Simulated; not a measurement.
The elements of this relaxed trial crystal are hidden behind letters.

```
lattice vectors (Å)
   3.8774    0.0000    0.0000
  -1.9387    3.3579    0.0000
   0.0000    0.0000    7.3198
fractional positions
X 0.0000 0.0000 0.5000
Z 0.0000 0.0000 0.0000
Q 0.3333 0.6667 0.2173
Q 0.6667 0.3333 0.7827
```

The calculation used DFT PBE, scalar-relativistic, plane waves, PAW. Settings of the last relaxation (4-atom cell): 420 eV, 12×12×6 k points, Gaussian smearing of 0.10 eV, no spin polarisation.

- Space group: P-3m1 (No. 164)
- Conventional cell: a = 3.877 Å, c = 7.320 Å
- Volume per atom: 23.83 Å³
- Density: 5.27 g/cm³
- Formation energy: −0.11 eV/atom
- Gap on the 12×12×6 mesh of the 4-atom cell: 0 eV (a metal)

Energies are uncorrected and count from the elements' standard states at the same level.

**Question.** X is a p-block element of period 4, Z is a p-block element of period 4 and Q is a p-block element of period 4. Which elements are they?

**Answer.** X = Ga, Z = As, Q = Se, so the formula is GaAsSe2. Density times volume gives a mean mass of 5.27 × 23.83/1.6605 = 75.6 u per atom, and this set has 75.6 u. Ga has 6 Se at 3.05 Å, 2 As at 3.66 Å and 6 Ga at 3.88 Å; around As lie 6 Se at 2.75 Å and 2 Ga at 3.66 Å; Se has 3 As at 2.75 Å and 3 Ga at 3.05 Å. Swapping Ga and As leaves the mass as it is, so only the distances can place them.

A structure relaxed within its symmetry needn't be a true minimum. Another cell of GaAsSe2 relaxed alike, in R-3m, lies 53 meV/atom lower, so this cell isn't the stable form at this level.

Wall time of the runs with 4 atoms in the input, where recorded: PBE single point, 2.6 s; PBE cell relaxation (3 runs), 27 s to 3.3 min each. They ran on one thread of Intel Xeon Platinum 8488C (Sapphire Rapids). Launch command: `dft run input.yaml --threads 1 --pin off --max-ram 2560MiB --backend cpu --events-out ev --progress --plain --runs-dir out`. Each time covers all that its run computed. The hosts were shared, and the program was a development build.
